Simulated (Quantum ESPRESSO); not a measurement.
# 2H-WS2, 1 layer, rectangular cell: a series in strain along the first axis, part 4 of 7

What law, if any, do the results for 2H-WS2, 1 layer, rectangular cell follow against strain along the first axis?

Quantum ESPRESSO 7.5; plane-wave DFT, PBE, GBRV ultrasoft pseudopotentials.

So far. Step 2 (Relaxing cell and ions of the reference):  The last row is no step: it is a fresh SCF in the final cell with a new plane-wave basis, -0 meV from the row before. Step 3 (Relaxing the ions, -4 %): The relaxation lowers the energy by 4 meV an atom.

### Step 6. Bands along a path, -4 %

Bands along a path place the edges.

m0.bands.in reads:

```
&control
  prefix = 'm0.bands'
  outdir = './out'
  pseudo_dir = './pseudo'
  calculation = 'bands'
/
&system
  ibrav = 0
  nat = 6
  ntyp = 2
  ecutwfc = 40
  ecutrho = 200
  occupations = 'smearing'
  smearing = 'fd'
  degauss = 0.002
  nbnd = 32
/
&electrons
  conv_thr = 1e-07
  mixing_beta = 0.4
  electron_maxstep = 120
  mixing_mode = 'plain'
/
ATOMIC_SPECIES
  S   32.0600  s_pbe_v1.4.uspp.F.UPF
  W   183.8400  w_pbe_v1.2.uspp.F.UPF
CELL_PARAMETERS angstrom
  3.05876029728000 0.00000000000000 0.00000000000000
  0.00000000000000 5.51876737300000 0.00000000000000
  0.00000000000000 0.00000000000000 18.47562023200000
ATOMIC_POSITIONS crystal
  S   0.999999999900 0.332558732800 0.413618106500
  S   0.500000000000 0.832558653200 0.413618117700
  W   0.000000000000 0.001549285300 0.500000000000
  W   0.500000000000 0.501549275800 0.500000000000
  S   0.999999999900 0.332558732800 0.586381893500
  S   0.500000000000 0.832558653200 0.586381882300
K_POINTS crystal_b
5
  0.0000000000 0.0000000000 0.0000000000 12
  0.5000000000 0.0000000000 0.0000000000 12
  0.5000000000 0.5000000000 0.0000000000 12
  0.0000000000 0.5000000000 0.0000000000 12
  0.0000000000 0.0000000000 0.0000000000 1
```

Command:

```sh
cp -r out/m0.scf.save out/m0.bands.save
cp out/m0.scf.xml out/m0.bands.xml
OMP_NUM_THREADS=1 mpirun -n 4 pw.x -nk 4 -in m0.bands.in > m0.bands.out
```

Log:

```text
[banner, memory and clock lines left out]
Program PWSCF v.7.5 starts

          URL

     Atomic positions and unit cell read from directory:
     ./out/m0.bands.save/

     Found identity + ( -0.5000  0.5000  0.0000) symmetry
     This is a supercell, fractional translations are disabled
     Message from routine setup:
     using ibrav=0 with symmetry is DISCOURAGED, use correct ibrav instead

     G-vector sticks info

     bravais-lattice index     =            0
     lattice parameter (alat)  =       5.7802  a.u.
     unit-cell volume          =    2104.6659 (a.u.)^3
     number of atoms/cell      =            6
     number of atomic types    =            2
     number of electrons       =        52.00
     number of Kohn-Sham states=           32
     kinetic-energy cutoff     =      40.0000  Ry
     charge density cutoff     =     200.0000  Ry
     Exchange-correlation= SLA  PW   PBE  PBE
                           (   1   4   3   4   0   0   0)

     celldm(1)=   5.780219  celldm(2)=   0.000000  celldm(3)=   0.000000
     celldm(4)=   0.000000  celldm(5)=   0.000000  celldm(6)=   0.000000

     crystal axes: (cart. coord. in units of alat)
               a(1) = (   1.000000   0.000000   0.000000 )
               a(2) = (   0.000000   1.804250   0.000000 )
               a(3) = (   0.000000   0.000000   6.040231 )

     reciprocal axes: (cart. coord. in units 2 pi/alat)
               b(1) = (  1.000000  0.000000  0.000000 )
               b(2) = (  0.000000  0.554247  0.000000 )
               b(3) = (  0.000000  0.000000  0.165557 )

     PseudoPot. # 1 for S  read from file:
     ./pseudo/s_pbe_v1.4.uspp.F.UPF
     Pseudo is Ultrasoft + core correction, Zval =  6.0
     Generated by new atomic code, or converted to UPF format
     Using radial grid of  907 points,  6 beta functions with:
                l(1) =   0
                l(2) =   0
                l(3) =   1
                l(4) =   1
                l(5) =   2
                l(6) =   2
     Q(r) pseudized with  8 coefficients,  rinner =    1.300   1.300   1.300
                                                       1.300   1.300

     PseudoPot. # 2 for W  read from file:
     ./pseudo/w_pbe_v1.2.uspp.F.UPF
     Pseudo is Ultrasoft + core correction, Zval = 14.0
     Generated by new atomic code, or converted to UPF format
     Using radial grid of  923 points,  8 beta functions with:
                l(1) =   0
                l(2) =   0
                l(3) =   0
                l(4) =   1
                l(5) =   1
                l(6) =   2
                l(7) =   2
                l(8) =   3
     Q(r) pseudized with  6 coefficients,  rinner =    1.350   1.350   1.350
                                                       1.350   1.350   1.350
                                                       1.350

     atomic species   valence    mass     pseudopotential
     S                 6.00    32.06000     S ( 1.00)
     W                14.00   183.84000     W ( 1.00)

      4 Sym. Ops. (no inversion) found

   Cartesian axes

     site n.     atom                  positions (alat units)
         1        S      tau(   1) = (   1.0000000   0.6000190   2.4983491  )
         2        S      tau(   2) = (   0.5000000   1.5021437   2.4983492  )
         3        W      tau(   3) = (   0.0000000   0.0027953   3.0201157  )
         4        W      tau(   4) = (   0.5000000   0.9049201   3.0201157  )
         5        S      tau(   5) = (   1.0000000   0.6000190   3.5418824  )
         6        S      tau(   6) = (   0.5000000   1.5021437   3.5418823  )

     number of k points=    49  Fermi-Dirac smearing, width (Ry)=  0.0020
                       cart. coord. in units 2pi/alat
        k(    1) = (   0.0000000   0.0000000   0.0000000), wk =   0.0408163
        k(    2) = (   0.0416667   0.0000000   0.0000000), wk =   0.0408163
        k(    3) = (   0.0833333   0.0000000   0.0000000), wk =   0.0408163
        k(    4) = (   0.1250000   0.0000000   0.0000000), wk =   0.0408163
        k(    5) = (   0.1666667   0.0000000   0.0000000), wk =   0.0408163
        k(    6) = (   0.2083333   0.0000000   0.0000000), wk =   0.0408163
        k(    7) = (   0.2500000   0.0000000   0.0000000), wk =   0.0408163
        k(    8) = (   0.2916667   0.0000000   0.0000000), wk =   0.0408163
        k(    9) = (   0.3333333   0.0000000   0.0000000), wk =   0.0408163
        k(   10) = (   0.3750000   0.0000000   0.0000000), wk =   0.0408163
        k(   11) = (   0.4166667   0.0000000   0.0000000), wk =   0.0408163
        k(   12) = (   0.4583333   0.0000000   0.0000000), wk =   0.0408163
        k(   13) = (   0.5000000   0.0000000   0.0000000), wk =   0.0408163
        k(   14) = (   0.5000000   0.0230936   0.0000000), wk =   0.0408163
        k(   15) = (   0.5000000   0.0461873   0.0000000), wk =   0.0408163
        k(   16) = (   0.5000000   0.0692809   0.0000000), wk =   0.0408163
        k(   17) = (   0.5000000   0.0923745   0.0000000), wk =   0.0408163
        k(   18) = (   0.5000000   0.1154681   0.0000000), wk =   0.0408163
        k(   19) = (   0.5000000   0.1385618   0.0000000), wk =   0.0408163
        k(   20) = (   0.5000000   0.1616554   0.0000000), wk =   0.0408163
        k(   21) = (   0.5000000   0.1847490   0.0000000), wk =   0.0408163
        k(   22) = (   0.5000000   0.2078426   0.0000000), wk =   0.0408163
        k(   23) = (   0.5000000   0.2309363   0.0000000), wk =   0.0408163
        k(   24) = (   0.5000000   0.2540299   0.0000000), wk =   0.0408163
        k(   25) = (   0.5000000   0.2771235   0.0000000), wk =   0.0408163
        k(   26) = (   0.4583333   0.2771235   0.0000000), wk =   0.0408163
        k(   27) = (   0.4166667   0.2771235   0.0000000), wk =   0.0408163
        k(   28) = (   0.3750000   0.2771235   0.0000000), wk =   0.0408163
        k(   29) = (   0.3333333   0.2771235   0.0000000), wk =   0.0408163
        k(   30) = (   0.2916667   0.2771235   0.0000000), wk =   0.0408163
        k(   31) = (   0.2500000   0.2771235   0.0000000), wk =   0.0408163
        k(   32) = (   0.2083333   0.2771235   0.0000000), wk =   0.0408163
        k(   33) = (   0.1666667   0.2771235   0.0000000), wk =   0.0408163
        k(   34) = (   0.1250000   0.2771235   0.0000000), wk =   0.0408163
        k(   35) = (   0.0833333   0.2771235   0.0000000), wk =   0.0408163
        k(   36) = (   0.0416667   0.2771235   0.0000000), wk =   0.0408163
        k(   37) = (   0.0000000   0.2771235   0.0000000), wk =   0.0408163
        k(   38) = (   0.0000000   0.2540299   0.0000000), wk =   0.0408163
        k(   39) = (   0.0000000   0.2309363   0.0000000), wk =   0.0408163
[...]
-0.7396  -0.7396   3.0792   3.0792   3.2936   3.2937   4.0945   4.0945

          k = 0.3750 0.2771 0.0000 (  8980 PWs)   bands (ev):

   -73.8712 -73.8712 -38.3075 -38.3075 -38.1011 -38.1011 -38.0697 -38.0697
   -12.7211 -12.7211 -12.3977 -12.3977  -6.1615  -6.1614  -5.0495  -5.0495
    -4.3374  -4.3374  -3.3529  -3.3528  -2.0927  -2.0926  -1.7384  -1.7384
    -0.7204  -0.7204   2.9187   2.9187   3.1243   3.1243   4.0449   4.0449

          k = 0.3333 0.2771 0.0000 (  8970 PWs)   bands (ev):

   -73.8727 -73.8727 -38.2799 -38.2799 -38.1058 -38.1058 -38.0670 -38.0670
   -12.8884 -12.8884 -12.4641 -12.4640  -5.9296  -5.9296  -4.8655  -4.8655
    -4.3169  -4.3168  -3.3624  -3.3624  -1.9935  -1.9934  -1.9786  -1.9785
    -0.7215  -0.7215   2.6349   2.6349   3.0769   3.0769   3.8915   3.8915

          k = 0.2917 0.2771 0.0000 (  8978 PWs)   bands (ev):

   -73.8745 -73.8745 -38.2505 -38.2505 -38.1114 -38.1114 -38.0612 -38.0612
   -13.0715 -13.0715 -12.5393 -12.5393  -5.6898  -5.6897  -4.6347  -4.6347
    -4.3312  -4.3311  -3.4040  -3.4040  -2.1897  -2.1896  -1.8140  -1.8140
    -0.7274  -0.7273   2.3704   2.3704   3.0446   3.0446   3.6913   3.6913

          k = 0.2500 0.2771 0.0000 (  8976 PWs)   bands (ev):

   -73.8763 -73.8763 -38.2235 -38.2235 -38.1173 -38.1173 -38.0500 -38.0500
   -13.2564 -13.2564 -12.6179 -12.6179  -5.4776  -5.4775  -4.3936  -4.3936
    -4.3684  -4.3684  -3.4596  -3.4595  -2.2820  -2.2820  -1.6270  -1.6270
    -0.7297  -0.7297   2.1674   2.1674   3.0082   3.0082   3.4976   3.4977

          k = 0.2083 0.2771 0.0000 (  8978 PWs)   bands (ev):

   -73.8782 -73.8782 -38.2025 -38.2025 -38.1232 -38.1232 -38.0324 -38.0324
   -13.4313 -13.4313 -12.6943 -12.6943  -5.3330  -5.3330  -4.4830  -4.4830
    -4.0999  -4.0999  -3.4865  -3.4865  -2.2553  -2.2553  -1.4582  -1.4581
    -0.7323  -0.7323   2.0469   2.0469   2.9657   2.9657   3.3441   3.3441

          k = 0.1667 0.2771 0.0000 (  8976 PWs)   bands (ev):

   -73.8799 -73.8799 -38.1890 -38.1890 -38.1287 -38.1287 -38.0096 -38.0096
   -13.5869 -13.5869 -12.7637 -12.7637  -5.2920  -5.2920  -4.5459  -4.5459
    -3.9273  -3.9273  -3.3826  -3.3826  -2.1299  -2.1298  -1.3501  -1.3501
    -0.7485  -0.7485   2.0155   2.0155   2.9238   2.9238   3.2545   3.2545

          k = 0.1250 0.2771 0.0000 (  8984 PWs)   bands (ev):

   -73.8814 -73.8814 -38.1814 -38.1814 -38.1335 -38.1335 -37.9860 -37.9860
   -13.7156 -13.7156 -12.8219 -12.8219  -5.3459  -5.3458  -4.5563  -4.5563
    -3.9029  -3.9028  -3.0984  -3.0984  -1.9435  -1.9434  -1.3368  -1.3368
    -0.7918  -0.7918   2.0583   2.0583   2.8948   2.8948   3.2393   3.2393

          k = 0.0833 0.2771 0.0000 (  8980 PWs)   bands (ev):

   -73.8826 -73.8826 -38.1777 -38.1777 -38.1370 -38.1370 -37.9655 -37.9655
   -13.8116 -13.8116 -12.8658 -12.8658  -5.4337  -5.4337  -4.5408  -4.5408
    -3.9282  -3.9282  -2.7438  -2.7437  -1.7367  -1.7367  -1.4314  -1.4314
    -0.8662  -0.8661   2.1346   2.1346   2.8918   2.8919   3.2858   3.2858

          k = 0.0417 0.2771 0.0000 (  8952 PWs)   bands (ev):

   -73.8833 -73.8833 -38.1759 -38.1759 -38.1392 -38.1391 -37.9518 -37.9518
   -13.8708 -13.8708 -12.8931 -12.8931  -5.5031  -5.5030  -4.5255  -4.5255
    -3.9524  -3.9524  -2.3982  -2.3981  -1.6135  -1.6135  -1.5541  -1.5540
    -0.9576  -0.9576   2.1963   2.1963   2.9125   2.9125   3.3530   3.3530

          k = 0.0000 0.2771 0.0000 (  8936 PWs)   bands (ev):

   -73.8836 -73.8836 -38.1753 -38.1753 -38.1398 -38.1398 -37.9470 -37.9470
   -13.8908 -13.8908 -12.9023 -12.9023  -5.5286  -5.5286  -4.5198  -4.5198
    -3.9615  -3.9615  -2.2000  -2.1999  -1.7569  -1.7568  -1.4699  -1.4698
    -1.0095  -1.0095   2.2181   2.2182   2.9266   2.9267   3.3852   3.3852

          k = 0.0000 0.2540 0.0000 (  8955 PWs)   bands (ev):

   -73.8848 -73.8823 -38.1998 -38.1512 -38.1442 -38.1355 -37.9523 -37.9418
   -14.0267 -13.7502 -12.9507 -12.8528  -5.6013  -5.5103  -4.6124  -4.3755
    -4.1313  -3.7883  -2.3050  -2.0899  -1.8420  -1.6719  -1.5823  -1.3587
    -1.1242  -0.8846   2.1757   2.2847   2.9075   2.9572   3.2705   3.5063

          k = 0.0000 0.2309 0.0000 (  8987 PWs)   bands (ev):

   -73.8860 -73.8811 -38.2235 -38.1488 -38.1313 -38.1276 -37.9574 -37.9368
   -14.1562 -13.6067 -12.9971 -12.8030  -5.7043  -5.5625  -4.6404  -4.2958
    -4.2014  -3.6136  -2.4041  -1.9765  -1.9246  -1.6936  -1.5907  -1.2511
    -1.2203  -0.7581   2.1612   2.3718   2.9011   2.9976   3.1665   3.6290

          k = 0.0000 0.2078 0.0000 (  8971 PWs)   bands (ev):

   -73.8872 -73.8799 -38.2462 -38.1529 -38.1271 -38.1042 -37.9623 -37.9318
   -14.2775 -13.4626 -13.0411 -12.7537  -5.8198  -5.6729  -4.6187  -4.4529
    -4.0132  -3.4387  -2.4961  -2.0023  -1.8612  -1.8013  -1.5173  -1.2908
    -1.1495  -0.6382   2.1772   2.4762   2.9076   3.0461   3.0782   3.7488

          k = 0.0000 0.1847 0.0000 (  8989 PWs)   bands (ev):

   -73.8883 -73.8788 -38.2679 -38.1569 -38.1230 -38.0821 -37.9669 -37.9274
   -14.3896 -13.3205 -13.0819 -12.7059  -5.9374  -5.8151  -4.6007  -4.5757
    -3.8212  -3.2654  -2.5802  -2.0736  -1.9036  -1.7462  -1.4560  -1.3310
    -1.0560  -0.5317   2.2246   2.5943   2.9266   3.0086   3.0999   3.8610

          k = 0.0000 0.1617 0.0000 (  8995 PWs)   bands (ev):

   -73.8893 -73.8778 -38.2879 -38.1606 -38.1193 -38.0615 -37.9712 -37.9232
   -14.4911 -13.1831 -13.1190 -12.6605  -6.0503  -5.9682  -4.7372  -4.5320
    -3.6324  -3.0952  -2.6559  -2.1374  -1.9982  -1.6335  -1.4107  -1.3395
    -0.9721  -0.4428   2.3019   2.7233   2.9566   2.9601   3.1567   3.7940

          k = 0.0000 0.1386 0.0000 (  8975 PWs)   bands (ev):

   -73.8902 -73.8769 -38.3057 -38.1640 -38.1157 -38.0428 -37.9748 -37.9193
   -14.5811 -13.1521 -13.0535 -12.6186  -6.1540  -6.1193  -4.8602  -4.4975
    -3.4528  -2.9301  -2.7224  -2.1931  -2.0834  -1.5260  -1.3845  -1.3188
    -0.8989  -0.3729   2.4040   2.8603   2.9332   2.9954   3.2138   3.6725

          k = 0.0000 0.1155 0.0000 (  8991 PWs)   bands (ev):

   -73.8911 -73.8761 -38.3215 -38.1668 -38.1129 -38.0265 -37.9783 -37.9159
   -14.6587 -13.1807 -12.9352 -12.5810  -6.2600  -6.2456  -4.9680  -4.4752
    -3.2878  -2.7794  -2.7723  -2.2404  -2.1579  -1.4267  -1.3786  -1.2755
    -0.8373  -0.3211   2.5231   2.9259   3.0020   3.0390   3.2683   3.5591

          k = 0.0000 0.0924 0.0000 (  8981 PWs)   bands (ev):

   -73.8917 -73.8754 -38.3347 -38.1693 -38.1103 -38.0126 -37.9811 -37.9130
   -14.7232 -13.2045 -12.8317 -12.5488  -6.3840  -6.3229  -5.0588  -4.4637
    -3.1429  -2.8265  -2.6250  -2.2790  -2.2204  -1.3920  -1.3388  -1.2187
    -0.7873  -0.2846   2.6486   2.9343   3.0839   3.1444   3.3176   3.4582

          k = 0.0000 0.0693 0.0000 (  8983 PWs)   bands (ev):

   -73.8923 -73.8748 -38.3453 -38.1714 -38.1084 -38.0012 -37.9834 -37.9107
   -14.7740 -13.2233 -12.7465 -12.5227  -6.4862  -6.3845  -5.1311  -4.4598
    -3.0232  -2.8634  -2.4931  -2.3090  -2.2700  -1.4205  -1.2656  -1.1592
    -0.7489  -0.2606   2.7682   2.9521   3.1249   3.2807   3.3591   3.3739

          k = 0.0000 0.0462 0.0000 (  8987 PWs)   bands (ev):

   -73.8927 -73.8744 -38.3528 -38.1730 -38.1069 -37.9931 -37.9851 -37.9090
   -14.8106 -13.2369 -12.6829 -12.5036  -6.5626  -6.4291  -5.1836  -4.4600
    -2.9336  -2.8900  -2.3843  -2.3303  -2.3059  -1.4563  -1.2107  -1.1075
    -0.7219  -0.2457   2.8683   2.9721   3.1582   3.3102   3.3906   3.4002

          k = 0.0000 0.0231 0.0000 (  8983 PWs)   bands (ev):

   -73.8929 -73.8742 -38.3576 -38.1738 -38.1059 -37.9882 -37.9861 -37.9079
   -14.8327 -13.2451 -12.6435 -12.4919  -6.6098  -6.4562  -5.2156  -4.4614
    -2.9059  -2.8781  -2.3431  -2.3277  -2.3099  -1.4872  -1.1764  -1.0726
    -0.7058  -0.2378   2.9356   2.9875   3.1798   3.2706   3.4102   3.4857

          k = 0.0000 0.0000 0.0000 (  8961 PWs)   bands (ev):

   -73.8930 -73.8741 -38.3590 -38.1742 -38.1055 -37.9864 -37.9863 -37.9075
   -14.8401 -13.2478 -12.6302 -12.4879  -6.6258  -6.4652  -5.2262  -4.4621
    -2.9112  -2.8593  -2.3473  -2.3349  -2.2830  -1.4998  -1.1647  -1.0602
    -0.7005  -0.2352   2.9595   2.9932   3.1873   3.2571   3.4169   3.5175

     XML data file, pseudopotentials, collected wavefunctions

                                        0.00s GPU  (     597 calls)
```

Elapsed: 80 s, on 4 MPI ranks of Arm Neoverse V1, shared host; peak memory 0.49 GiB; 5.4 min of CPU time.

This step gave:

- valence top, on the run's zero: 0.1063 eV
- conduction bottom, on the run's zero: 1.963 eV
- gap by band count: 1.856 eV

Band numbers count within the set of bands kept for display. Electronic bands along the path, in eV, zero at the highest filled level of the SCF mesh; v1 is the highest filled band, c1 the lowest empty one:

```
  point     v4     v3     v2     v1    c1    c2    c3    c4
      Γ  -1.24  -1.14  -0.78  -0.32  2.88  2.91  3.11  3.18
halfway  -2.17  -1.26  -0.70  -0.15  2.06  2.32  2.67  2.72
      X  -1.98  -1.98  -0.70  -0.70  2.44  2.44  3.30  3.30
halfway  -2.13  -2.13  -0.67  -0.67  2.71  2.71  3.82  3.82
      S  -1.23  -1.23  -0.91  -0.91  3.06  3.06  3.53  3.53
halfway  -1.71  -1.71  -0.81  -0.81  2.09  2.09  2.93  2.93
      Y  -1.55  -1.55  -1.09  -1.09  2.14  2.14  2.85  2.85
halfway  -1.46  -1.40  -0.98  -0.45  2.32  2.78  2.85  2.92
      Γ  -1.24  -1.14  -0.78  -0.32  2.88  2.91  3.11  3.18
```

Along this path the valence top lies between Γ and X and the conduction bottom between Γ and X.

[end of part 4 of 7]

[Logs are printed without paths, hosts, clocks, repeated set-up lines and the standing remarks that a program may print on its own settings, such as how far it seeks lower states.]

[Hosts, paths, dates, database ids (printed as entryN), source tags and the programs' standing remarks are cut or masked in the printed files.]

[Maps of the electrostatic potential energy from the unnamed code leave out the sawtooth potential of an applied field or a dipole correction, so their vacuum need not be flat; planar profiles and work functions include it.]
